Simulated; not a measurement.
# Cs, omega (AlB2-type): geometry optimisation

Computed with an electronic-structure code, DFT, revPBE, plane waves (420 eV) with PAW, scalar-relativistic. (PAW data from PBE, frozen cores regenerated.)

k-point mesh 5×5×6, Fermi-Dirac smearing 0.1 eV, no spin polarisation. Cell and atoms relax.

Starting structure:

```yaml
crystal:
  lattice:
    - [8.5460026433, 0.0, 0.0]
    - [-4.2730013217, 7.4010553899, 0.0]
    - [0.0, 0.0, 5.2386996204]
  atoms:
    - { symbol: Cs, position: [0.0, 0.0, 0.0] }
    - { symbol: Cs, position: [0.3333333333, 0.6666666667, 0.5] }
    - { symbol: Cs, position: [0.6666666667, 0.3333333333, 0.5] }
hamiltonian:
  xc: revpbe
  pseudopotentials:
    kind: paw
    paw:
      Cs: "pseudopotentials/Cs.paw"
basis:
  ecutwfc: 420
  fft_grid_basis: typed
kpoints:
  mp_grid: { grid: [5, 5, 6], shift: [0, 0, 0] }
magnetization:
  spin_polarized: false
scf:
  occupations: { method: fermi_dirac, width: 0.1 }
relax:
  max_steps: 60
  f_tol: 0.01
  cell: {}
output:
  write_density: true
  write_potential: true
  elf: true
  volumetric_format: npy
```

Question: The pressure at the start is 0.4 GPa. By how much does the volume change?

Answer: From 110.45 to 129.90 Å³ per atom, 17.6 %. The final cell has a = 9.083 Å, c = 5.455 Å (c/a = 0.601).

Question: How much energy does the relaxation gain?

Answer: 20.3 meV per atom.

Path of the relaxation (the plane waves are chosen anew near the end, which can shift the energy a little):

```json
{"step": "0", "E − E(final) (meV/atom)": "20.30", "V (Å³/atom)": "110.448", "P (GPa)": "0.36", "max force (eV/Å)": "0.000"}
{"step": "1", "E − E(final) (meV/atom)": "16.92", "V (Å³/atom)": "112.016", "P (GPa)": "0.32", "max force (eV/Å)": "0.000"}
{"step": "2", "E − E(final) (meV/atom)": "0.52", "V (Å³/atom)": "127.264", "P (GPa)": "0.04", "max force (eV/Å)": "0.000"}
{"step": "3", "E − E(final) (meV/atom)": "0.11", "V (Å³/atom)": "129.899", "P (GPa)": "0.01", "max force (eV/Å)": "0.000"}
{"step": "4", "E − E(final) (meV/atom)": "0.00", "V (Å³/atom)": "129.899", "P (GPa)": "0.01", "max force (eV/Å)": "0.000"}
```

Cost: the revPBE relaxation behind this (3 atoms in its input) took 24 s (wall time) on 2 threads (processor not recorded). The program was a development build.
